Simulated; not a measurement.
## LaCo2B2: what a change of basis.ecutwfc, scf.max_iter does

Computed with a plane-wave PAW code (scalar-relativistic, PAW set soft_2): PBE, no spin polarisation, 420 eV cutoff, k-mesh 4×4×4. These are the settings of the reference run.

Cell:

```
cell
1.0
    -1.7984    5.3953   -5.1353
    -5.3953   -1.7984    5.1353
     5.3953    1.7984    5.1353
La Co B
5 10 10
Direct
  0.0000 0.0000 0.0000
  0.8000 0.6000 0.2000
  0.4000 0.8000 0.6000
  0.6000 0.2000 0.4000
  0.2000 0.4000 0.8000
  0.3000 0.3500 0.4500
  0.1000 0.9500 0.6500
  0.7000 0.1500 0.0500
  0.9000 0.5500 0.8500
  0.5000 0.7500 0.2500
  0.9000 0.0500 0.3500
  0.7000 0.6500 0.5500
  0.3000 0.8500 0.9500
  0.5000 0.2500 0.7500
  0.1000 0.4500 0.1500
  0.2000 0.7328 0.1328
  0.0000 0.3328 0.3328
  0.6000 0.5328 0.7328
  0.8000 0.9328 0.5328
  0.4000 0.1328 0.9328
  0.0000 0.6672 0.6672
  0.8000 0.2672 0.8672
  0.4000 0.4672 0.2672
  0.6000 0.8672 0.0672
  0.2000 0.0672 0.4672
```

The reference run of this cell is solved again as a single point with these keys changed:

| key | reference run | changed run |
| --- | --- | --- |
| basis.ecutwfc | 420 | 400 K |
| scf.max_iter | not typed | 60 |

**Question.** How does the changed run end?

**Answer.** It is refused before the calculation starts. Message: Error: inconsistent input (basis.ecutwfc, kpoints): the smallest per-k basis holds n_pw = 0 plane waves (k-point 1, counted from 0 among those solved) but the deck needs at least 129 band(s) per channel, and no run solves more bands than the smallest per-k basis has plane waves; raise basis.ecutwfc until the smallest per-k basis, which caps the automatic band count, holds at least 129 plane waves
